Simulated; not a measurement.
Relaxing antimony (dhcp)

All numbers below come from an electronic-structure code, DFT, BLYP, plane waves (420 eV) with PAW, scalar-relativistic. (PAW data from PBE, frozen cores regenerated.)

k-point mesh 11×11×3, Fermi-Dirac smearing 0.1 eV, no spin polarisation. Cell and atoms relax.

Starting structure:

```
CELL_PARAMETERS angstrom
3.37496 0.00000 0.00000
-1.68748 2.92280 0.00000
0.00000 0.00000 11.02262
ATOMIC_POSITIONS crystal
Sb 0.00000 0.00000 0.00000
Sb 0.00000 0.00000 0.50000
Sb 0.33333 0.66667 0.25000
Sb 0.66667 0.33333 0.75000
```

Question: The pressure at the start is 6.1 GPa. By how much does the volume change?

Answer: From 27.18 to 30.35 Å³ per atom, 11.7 %. The final cell has a = 3.437 Å, c = 11.864 Å (c/a = 3.452).

Question: How much energy does the relaxation gain?

Answer: 58.3 meV per atom.

Path of the relaxation (the plane waves are chosen anew near the end, which can shift the energy a little):

| step | E − E(final) (meV/atom) | V (Å³/atom) | P (GPa) | max force (eV/Å) |
| --- | --- | --- | --- | --- |
| 0 | 58.28 | 27.183 | 6.11 | 0.000 |
| 1 | 3.91 | 30.545 | -0.37 | 0.000 |
| 2 | 2.35 | 30.358 | -0.09 | 0.000 |
| 3 | 0.72 | 30.138 | 0.32 | 0.000 |
| 4 | 0.57 | 30.285 | 0.09 | 0.000 |
| 5 | 0.56 | 30.352 | 0.00 | 0.000 |
| 6 | 0.00 | 30.352 | -0.01 | 0.000 |

Run time: the BLYP relaxation behind this (4 atoms in its input) took 17 s of wall time on 2 threads of Arm Neoverse V2. The host was shared, so the time is rough. The program was a development build.
